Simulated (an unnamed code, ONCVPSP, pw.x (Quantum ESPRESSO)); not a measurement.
**Equation-of-state test of one ONCV potential (silicon)**

Si (Z = 14), optimised norm-conserving Vanderbilt (ONCV), made with ONCVPSP 4.0.1 (PBE, scalar-relativistic). Core [Ne], reference 3s1.5 3p2.5. Waves: 3s: rc 1.55 bohr, ncon 4, nbas 7, qcut 4.6 1/bohr, 1 projector; 3p: rc 1.55 bohr, ncon 4, nbas 8, qcut 5.3 1/bohr, local; d scattering state at 0.04 Ha: rc 1.75 bohr, ncon 5, nbas 10, qcut 6 1/bohr, 1 projector. Local part: the p channel. Core correction: Teter function, fcfact 5.25, rcfact 1.4.

Crystal test: bcc Si in pw.x 7.5, no spin, 15³ k-points, Fermi–Dirac smearing 0.01 Ry, cutoffs 75/300 Ry. The lattice is a test structure that the element need not adopt, and mesh and smearing are coarse.

pw.x input:

```
&control
  calculation='scf', prefix='x', pseudo_dir='./', outdir='./tmp', tstress=.true., disk_io='none'
/
&system
  ibrav=0, nat=1, ntyp=1, ecutwfc=75, ecutrho=300, nbnd=9,
  occupations='smearing', smearing='fd', degauss=0.01
/
&electrons
  conv_thr=1e-09, mixing_beta=0.4, electron_maxstep=70
/
ATOMIC_SPECIES
Si 1.0 Si.UPF
CELL_PARAMETERS angstrom
  -1.53943562 1.53943562 1.53943562
  1.53943562 -1.53943562 1.53943562
  1.53943562 1.53943562 -1.53943562
ATOMIC_POSITIONS crystal
Si 0.0000 0.0000 0.0000
K_POINTS automatic
15 15 15 0 0 0
```

```bash
pw.x < Si.scf.in > Si.scf.out
```

Problem. How does the run end?

Solution. It converges; the pressure is -0.16 GPa against 0.35 GPa from all-electron LAPW.  The log shows:

```
     number of electrons       =         4.00
     number of Kohn-Sham states=            9
     kinetic-energy cutoff     =      75.0000  Ry
     charge density cutoff     =     300.0000  Ry
     scf convergence threshold =      1.0E-09
     Exchange-correlation= PBE
     number of k points=   120  Fermi-Dirac smearing, width (Ry)=  0.0100
     iteration #  1     ecut=    75.00 Ry     beta= 0.40
     total energy              =      -8.78183255 Ry
     estimated scf accuracy    <       0.00158111 Ry
     iteration #  2     ecut=    75.00 Ry     beta= 0.40
     total energy              =      -8.78170931 Ry
     estimated scf accuracy    <       0.00050198 Ry
     iteration #  3     ecut=    75.00 Ry     beta= 0.40
     total energy              =      -8.78173734 Ry
     estimated scf accuracy    <       0.00000529 Ry
     iteration #  4     ecut=    75.00 Ry     beta= 0.40
     total energy              =      -8.78173805 Ry
     estimated scf accuracy    <          3.8E-09 Ry
     iteration #  5     ecut=    75.00 Ry     beta= 0.40
     total energy              =      -8.78173807 Ry
     estimated scf accuracy    <          1.3E-09 Ry
     iteration #  6     ecut=    75.00 Ry     beta= 0.40
     total energy              =      -8.78173807 Ry
     estimated scf accuracy    <          1.4E-09 Ry
     iteration #  7     ecut=    75.00 Ry     beta= 0.40
     the Fermi energy is    10.4751 ev
!    total energy              =      -8.78173807 Ry
     estimated scf accuracy    <          9.0E-13 Ry
     smearing contrib. (-TS)   =      -0.00185966 Ry
     The total energy is F=E-TS. E is the sum of the following terms:
     one-electron contribution =       4.72828657 Ry
     hartree contribution      =       0.02903097 Ry
     xc contribution           =      -3.52937552 Ry
     ewald contribution        =     -10.00782043 Ry
     convergence has been achieved in   7 iterations
          total   stress  (Ry/bohr**3)                   (kbar)     P=       -1.61
     Message from routine punch:
     Nothing written, as per user request (disk_io='none')
```

Cost: one of the runs behind this, made with ONCVPSP, took 3.1 s of wall time on one thread of Intel Xeon at 2.6 GHz. The command was `oncvpsp.x < Si.dat > Si.out`. The host was shared with other jobs, which can slow a run.
